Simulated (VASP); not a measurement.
# GaN: single point with r2SCAN+rVV10

GaN, a slab with vacuum:

```
Ga N
1.0
     3.23849    0.00000    0.00000
    -1.61925    2.80461    0.00000
     0.00000    0.00000   21.56000
Ga N
1 1
Direct
  0.33333 0.66667 0.66583
  0.66667 0.33333 0.66632
```

The cell was built by a generator and needn't be a form met in nature.

- Program: VASP 6.6.1
- Task: single point
- Functional: r2SCAN
- Dispersion: rVV10
- Potentials or basis: VASP PAW PBE potentials, release 64 (Ga_d, N)
- Cutoff: 520 eV
- k mesh: 12 × 12 × 1
- Occupations: gaussian, width 0.04 eV
- Spin: no spin polarisation

```json
{
 "Largest force": "0.043 eV/Å",
 "Band gap on the k mesh": "2.40 eV, indirect (least direct gap 2.69 eV)",
 "Ionisation potential of the upper face": "5.60 eV"
}
```

Forces on the atoms (eV/Å):
```
Ga   0.000  0.000  0.043
N    0.000  0.000 -0.043
```

Levels at points of the mesh, in eV from the valence-band top:
```tsv
k point	band 5	band 6	band 7	band 8	band 9	band 10	band 11	band 12	band 13	band 14
(0.00, 0.00, 0.00)	-13.48	-12.88	-2.56	-0.29	-0.29	2.40	5.28	5.56	6.04	6.37
(0.50, 0.00, 0.00)	-13.42	-11.80	-6.06	-2.07	-0.34	5.16	5.58	8.72	9.75	10.02
```

Run time: 4.8 min on 1 thread of Intel(R) Xeon(R) Platinum 8559C (Emerald Rapids) (shared host), peak memory 0.67 GiB.

Caveat: the PAW data sets were made with another functional, which shifts forces and pressure a little. r2SCAN opens gaps a little over a GGA but as a rule still falls short of measured ones.
